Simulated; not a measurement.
Method: DFT PBE, scalar-relativistic, plane waves, PAW. All cells share a 420 eV cutoff and Γ-centred k meshes spaced at most about 0.3 Å⁻¹ (about 0.25 or finer for metals, 2π included). No spin polarisation.

These are static total energies at zero pressure.

Two forms of B2SbP3 were relaxed alike.

1.

```
CELL_PARAMETERS angstrom
3.16003 0.00000 0.00000
-1.58002 2.73667 0.00000
0.00000 0.00000 10.07128
ATOMIC_POSITIONS crystal
B 0.33333 0.66667 0.65472
B 0.66667 0.33333 0.34528
Sb 0.00000 0.00000 0.00000
P 0.00000 0.00000 0.50000
P 0.33333 0.66667 0.26664
P 0.66667 0.33333 0.73336
```

2.

```
CELL_PARAMETERS angstrom
4.09126 0.00000 0.00000
0.00000 4.09126 0.00000
0.00000 0.00000 5.44646
ATOMIC_POSITIONS crystal
B 0.00000 0.50000 0.00000
B 0.50000 0.00000 0.00000
Sb 0.00000 0.00000 0.50000
P 0.50000 0.50000 0.00000
P 0.00000 0.00000 0.00000
P 0.50000 0.50000 0.50000
```

**Question.** Which would you expect to be lower, and how large is the difference?

**Answer.** Cell 1 is lower, by 255 meV/atom. Cell 1 has space group P-3m1 (No. 164), 14.5 Å³/atom and no gap on its mesh; cell 2 has space group P4/mmm (No. 123), 15.2 Å³/atom and no gap. Counting P atoms around B and Sb (those within 1.25 times the shortest such distance or 1.15 times the sum of covalent radii, 1.27 where that leaves under three; a plus sign parts nearer from farther groups; the shortest distance is added where it exceeds 1.18 times the sum of covalent radii), cell 1 has B 3+3, Sb 6 from 3.2 Å and cell 2 has B 4, Sb 6. The denser one is the lower, and pressure would at first widen the difference. Even the lower one lies +0.41 eV/atom against the reference forms of the elements (uncorrected), so neither is stable at this level. In cell 1, B has 3 P at 1.99 Å and 3 P at 2.40 Å; Sb is surrounded by 6 Sb at 3.16 Å and 6 P at 3.25 Å; around P on a site of symmetry -3m lie 6 B at 2.40 Å; 1 more site not described. In cell 2, B has 4 P at 2.05 Å; Sb is surrounded by 2 P at 2.72 Å and 4 P at 2.89 Å; around P on its first site lie 4 B at 2.05 Å and 2 P at 2.72 Å; 2 more sites not described. Both come from invented guesses.

Spin–orbit coupling, which can matter for Sb, is left out. Cells relaxed within their symmetry can be saddle points.
